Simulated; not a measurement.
Two free-standing sheets computed with an electronic-structure code: GaSe (GaSe-type monolayer, relaxed with r2SCAN, a = 3.769 Å); PtTe2 (1T monolayer, relaxed with r2SCAN, a = 3.983 Å). Levels count from the vacuum; they are Kohn-Sham or hybrid levels of free sheets, without interface dipoles, strain from stacking or quasiparticle shifts. All cells are non-magnetic, without nuclear motion, and some may be hypothetical.

```tsv
level	GaSe valence top (eV)	GaSe conduction bottom (eV)	PtTe2 valence top (eV)	PtTe2 conduction bottom (eV)
PBE	-5.76	-3.79	-4.70	-3.99
r2SCAN	-6.04	-3.57	-4.93	-4.07
HSE06	-6.31	-3.43	-5.05	-3.94
HSE06+SOC	-6.29	-3.42	-4.61	-3.92
PBE0	-6.67	-3.12	-5.35	-3.63
```

**Work out the band offsets of the pair with HSE06+SOC.** Valence offset: -4.61 − (-6.29) = 1.68 eV, with PtTe2 on top. Conduction offset: |-3.42 − (-3.92)| = 0.50 eV, with PtTe2 lower.

**Which type of alignment is that, and where do carriers collect?** Type I: both edges of PtTe2 lie inside the gap of GaSe, so electrons and holes collect in PtTe2. All levels in the table give this type.

**What is the lattice mismatch?** (3.983 − 3.769)/3.769 = +5.7 %, so a stack forms a moiré pattern or strains both layers.

**Do the edges of GaSe straddle the water redox levels at pH 0, −4.44 and −5.67 eV?** The conduction bottom, -3.42 eV, lies 1.02 eV above H⁺/H₂, and the valence top, -6.29 eV, 0.62 eV below O₂/H₂O: yes, before overpotentials and solvation.

Only the levels marked +SOC include spin-orbit coupling.

Where an edge lies off the special points, it is a point of the mesh or the k point where a search put PBE's edge or least direct gap, reused for the other functionals, whose own edges may lie a little apart; PBE's own value is read along its path and can be a few hundredths of an eV high.

The meshes of the hybrids are coarse, so their gaps aren't converged to the digits shown.

For some runs the program warns that the potential is rough where the density is thin, which bears on empty states near the vacuum.

Time and hardware: 7 of the runs behind this (inputs of 3 atoms) took 9.2 s to 1.9 min of wall time each (median 20 s), on 2 threads of AMD EPYC 7R13 (Zen 3), plus one NVIDIA H100 GPU for 5 of the runs. Among them: PBE band structure, 9.2 s on 2 threads; r2SCAN single point, 17 s on 2 threads; PBE relaxation, 19 s on one NVIDIA H100 GPU, with 2 threads; r2SCAN relaxation, 20 s on one NVIDIA H100 GPU, with 2 threads; PBE0 single point, 97 s on one NVIDIA H100 GPU, with 2 threads; HSE06 single point, 1.7 min on one NVIDIA H100 GPU, with 2 threads. This isn't a like-for-like benchmark. The hosts were shared with other jobs. The program was a development build.
